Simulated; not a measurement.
Crystal: CrF2.

```
CELL_PARAMETERS angstrom
3.03648 0.00000 0.00000
-1.51824 2.62967 0.00000
0.00000 0.00000 4.89848
ATOMIC_POSITIONS crystal
Cr 0.00000 0.00000 0.00000
F 0.33333 0.66667 0.25200
F 0.66667 0.33333 0.74800
```

Measurements of this composition are mostly on another form, of space group No. 14.

Program: an electronic-structure code. Alike in all runs: task band structure; potentials or basis built-in PAW; spin collinear, ferromagnetic start; cell as given; k mesh 7 × 7 × 5; cutoff (eV) 420; smearing fermi-dirac 0.05 eV.

Question: Order these runs on this cell by their pressure, lowest first.
A. level LDA
B. level PBEsol
C. level RPBE

Answer: A (-8.2 GPa), B (-3.2 GPa), C (5.3 GPa).

Caveats: a cell with one magnetic atom can't hold antiferromagnetic order, which such compounds often take; the PAW data sets come from PBE, with cores solved anew for the run's functional, which leaves a small shift of forces and pressure.

Runs at the PBE level aren't shown here.

Wall-clock times with 3 atoms in the input: RPBE band structure, 3.6 s; PBEsol band structure, 3.7 s; LDA band structure, 4.5 s. They ran on 2 threads of Arm Neoverse V2. Each time covers all that its run computed. The hosts were shared, and the program was a development build.
